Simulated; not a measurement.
## CsH across functionals

```
Cs H
1.0
     0.00000    3.49978    3.49978
     3.49978    0.00000    3.49978
     3.49978    3.49978    0.00000
Cs H
1 1
Cartesian
  0.0000 0.0000 0.0000
  1.7499 1.7499 1.7499
```

Atoms are numbered in the order listed.

The cell was built from the zincblende type and relaxed in the same program, and has space group F-43m; it needn't be a known or the stable phase.

Spin–orbit coupling is left out, though it moves levels of the heavy atoms by tenths of an eV or more.

One fixed cell is solved with several functionals by frozen-core PAW, scalar-relativistically. A positive pressure means that the functional wants a larger cell.

The PAW files were made with PBE; their cores are remade for each functional.

The runs use a Γ-centred 11×11×11 k mesh, Fermi–Dirac smearing of 0.05 eV, cutoff 420 eV, no spin polarisation.

Cutoffs: PBE 420 eV, LDA 420 eV, PBEsol 420 eV, r²SCAN 500 eV.

```tsv
setting	P (GPa)	gap over the k mesh and a high-symmetry path (eV)	lowest level at Γ above −25 eV, from the valence-band top or, without a gap, the Fermi level (eV)
PBE	0.00	?	-21.12
LDA	-0.86	2.56	-21.21
PBEsol	-0.40	2.78	-21.16
r²SCAN	-0.01	?	-21.75
```

(1) Fill in "gap over the k mesh and a high-symmetry path (eV)" for the row "PBE".

(2) Give the missing entry: row "r²SCAN", column "gap over the k mesh and a high-symmetry path (eV)".

## Answers

(1) 2.87.

(2) 3.15.

Timing: 4 timed runs behind this (inputs of 2 atoms) needed 5.8 to 27 s of wall time each, on one thread of Intel Xeon Platinum 8259CL (Skylake/Cascade Lake), where recorded. Launch command: `dft run input.yaml --threads 1 --pin off --max-ram 2048MiB --backend cpu --events-out ev --progress --plain --runs-dir out`. Some hosts were shared, so the times are rough. The program was a development build.
